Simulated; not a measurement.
The system is CoP.

```
Co P
1.0
     0.00000    2.31079    2.31079
     2.31079    0.00000    2.31079
     2.31079    2.31079    0.00000
Co P
1 1
Cartesian
  2.3108 2.3108 2.3108
  0.0000 0.0000 0.0000
```

The cell was built by a generator and needn't be a form met in nature.

Base run:

* Program: an electronic-structure code
* Functional: PBE
* Potentials or basis: built-in PAW
* Cutoff: 420 eV (not typed: the program's choice for these potentials)
* k mesh: 8 × 8 × 8
* Occupations: fermi-dirac, width 0.05 eV
* Spin: collinear spin, ferromagnetic start
* Starting moments: [4.0, 0.0] μB
* Fixed moment: 4 μB

Its results: pressure 42.3 GPa; site moments Co +2.63; P +0.70 μB.

Problem. After a change of settings the same cell gave: pressure 17.4 GPa; site moments Co +1.88; P +0.30 μB. Which change was it?
A. fixed moment from 4 μB to 1 μB; moments at the start from [4.0, 0.0] to [1.0, 0.0]
B. fixed moment from 4 μB to 2 μB; moments at the start from [4.0, 0.0] to [2.0, 0.0]
C. fixed moment from 4 μB to 2.5 μB; moments at the start from [4.0, 0.0] to [2.5, 0.0]
D. fixed moment from 4 μB to 0.5 μB; moments at the start from [4.0, 0.0] to [0.5, 0.0]

Solution. C.

Caveats: the total moment is fixed, so each spin has its own Fermi level; a cell with one magnetic atom can't hold antiferromagnetic order, which such compounds often take; the thresholds are loose for stress; the pressure on the cell as given is tens of GPa (some runs).

Cost: 7 timed runs behind this (PBE single point; inputs of 2 atoms) took 1.2 to 1.5 s of wall time each (median 1.3 s), on 2 threads of Arm Neoverse V1. Launch command: `dft run input.yaml --threads 2 --pin off --max-ram 5632MiB --backend cpu --events-out ev --progress --plain --runs-dir out`. The hosts were shared, so the times are rough. The program was a development build.
